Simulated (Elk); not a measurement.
Fcc Pt (100), 4 layers, DFT, PBE, all-electron APW+lo, Dirac cores, scalar-relativistic bands (Elk 11.2.3 with local patches), on 2 threads of Arm Neoverse V1 (shared host).

Command: `OMP_NUM_THREADS=2 elk`

```
tasks
  0
  41
  31
  115

xctype
  20

rgkmax
  7.0

gmaxvr
  12.0

lmaxapw
  8

lmaxo
  6

lmaxi
  3

nrmtscf
  1.5

nempty
  6

epspot
  1e-06

epsengy
  1e-05

maxscl
  120

lradstp
  4

swidth
  0.00294

tshift
  .false.

sppath
  './'

avec
  5.30635663053 0.00000000000 0.00000000000
  0.00000000000 5.30635663053 0.00000000000
  0.00000000000 0.00000000000 35.82297122669

atoms
  1
  'Pt.in'
  4
  0.250000000000 0.250000000000 0.346469619102   0.000 0.000 0.000
  0.750000000000 0.750000000000 0.448321756551   0.000 0.000 0.000
  0.250000000000 0.250000000000 0.551678243275   0.000 0.000 0.000
  0.750000000000 0.750000000000 0.653530380372   0.000 0.000 0.000

ngridk
  10 10 1

plot1d
  2 120
  0.1300000000 0.2900000000 0.0000000000
  0.1300000000 0.2900000000 1.0000000000
```

Sphere radii: Pt 2.51 bohr.

(1) How large is the problem that the program sets up?

(2) About how long does it take, and how much memory?

Results:

(1) 21 irreducible k-points, 483 basis functions at the first k-point.

(2) 33 s of wall time for 23 SCF iterations, with a peak of 0.11 GiB. Times on shared machines scatter by tens of per cent.
